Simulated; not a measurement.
## LuAg in the CsCl-type structure

Computed with an electronic-structure code (plane waves, PAW, 420 eV cutoff): PBE, scalar-relativistic, no spin polarisation, 10×10×10 k-mesh, Gaussian smearing of 0.05 eV. The datasets are the program's generated set soft_2.

```
Lu Ag
1.0
     3.56743    0.00000    0.00000
     0.00000    3.56743    0.00000
     0.00000    0.00000    3.56743
Lu Ag
1 1
Cartesian
  0.0000 0.0000 0.0000
  1.7837 1.7837 1.7837
```

The structure was built from a prototype; whether the compound forms in it isn't claimed.

The geometry was relaxed with PBE and stays fixed; the gap of the first row includes a band path, the others are on their meshes. A negative pressure means that the level wants a smaller cell.

```json
{"level": "PBE", "k-mesh": "10×10×10", "gap (eV)": "metal", "P (GPa)": "0.0", "f electrons (Löwdin)": "14.00", "rough cost (core-min)": "–"}
{"level": "HSE06", "k-mesh": "6×6×6", "gap (eV)": "metal", "P (GPa)": "0.5", "f electrons (Löwdin)": "14.00", "rough cost (core-min)": "1.3"}
{"level": "LDA", "k-mesh": "10×10×10", "gap (eV)": "metal", "P (GPa)": "-7.2", "f electrons (Löwdin)": "14.00", "rough cost (core-min)": "0.09"}
{"level": "PBEsol", "k-mesh": "10×10×10", "gap (eV)": "metal", "P (GPa)": "-4.0", "f electrons (Löwdin)": "14.00", "rough cost (core-min)": "0.09"}
```

(1) Give the gap and the pressure for PBE with spin–orbit coupling (10×10×10).

(2) And under r²SCAN (10×10×10, 500 eV): gap, pressure?

Answers:

(1) Gap zero (metallic), pressure -0.3 GPa; cost about 50 core-seconds.

(2) Gap zero (metallic), pressure -2.0 GPa; cost of the order of 15 core-seconds.

**Why the levels differ.**

To first order a pressure P at this geometry moves the equilibrium volume by ΔV/V ≈ P/B0, with B0 = 74 GPa from PBE's equation of state: PBE with spin–orbit coupling −0.29/74.2 = −0.4 %, about 22.6 Å³/atom; r²SCAN −2.00/74.2 = −2.7 %, about 22.1 Å³/atom; PBEsol −4.04/74.2 = −5.4 %, about 21.5 Å³/atom; LDA −7.24/74.2 = −9.8 %, about 20.5 Å³/atom; HSE06 0.50/74.2 = +0.7 %, about 22.9 Å³/atom (from 22.70). These are estimates, not relaxations, and those over 6 % overshoot where the cell shrinks, since it stiffens.

The pressures rise from LDA over PBEsol to PBE. The gradient terms favour an uneven density and so weaken the binding; PBEsol's are smaller than PBE's, and LDA has none.

The hybrid's mesh is coarser. The hybrid's pressure is less tightly converged. Pressures are a third of the stress tensor's trace; costs are rough, on shared cores (Arm Neoverse V1).
